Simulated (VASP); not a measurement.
TbO2: single point with PBE+U

Crystal: TbO2.

```xyz
3
Lattice="0.0000 2.6100 2.6100 2.6100 0.0000 2.6100 2.6100 2.6100 0.0000" Properties=species:S:1:pos:R:3 pbc="T T T"
Tb    0.0000    0.0000    0.0000
O     1.3050    1.3050    1.3050
O     3.9150    3.9150    3.9150
```

The cell was built by a generator and isn't the measured one.

```
Program                : VASP 6.6.1
Task                   : single point
Functional             : PBE
Potentials or basis    : VASP PAW PBE potentials, release 64 (Tb, O)
Cutoff                 : 520 eV
k mesh                 : 6 × 6 × 6
Occupations            : gaussian, width 0.05 eV
Spin                   : collinear spin, zero start
Starting moments       : [0.0, 0.0, 0.0] μB
Fixed moment           : 0 μB
Hubbard terms          : Tb f U = 4.0 eV
Dipole correction      : no
Further INCAR settings : ALGO = Normal; EDIFF = 1e-06; NBANDS = 26
```

```yaml
Pressure: 18.0 GPa
Net_moment: 0.00 μB per cell
Site_moments: Tb +0.19; O -0.09 μB
Valence_electrons_inside_the_program's_atomic_spheres: Tb 16.21; O 5.03
```

Eigenvalues of the final occupation matrices:
```
    site  spin  trace                         eigenvalues
site 1 f     1   4.04  0.02 0.02 0.02 0.99 0.99 0.99 0.99
site 1 f     2   3.85  0.13 0.25 0.25 0.25 1.00 1.00 1.00
```

Wall time 3.9 min on 1 thread of Intel(R) Xeon(R) Platinum 8259CL CPU @ 2.50GHz (Skylake/Cascade Lake), on a shared host, peak memory 0.19 GiB.

Caveat: the magnetic or orbital state may not be the lowest; spin-orbit coupling is left out, which moves the levels of the heavy elements; the total moment is fixed, so each spin has its own Fermi level. The state reached can hang on the start; a lower one may exist.
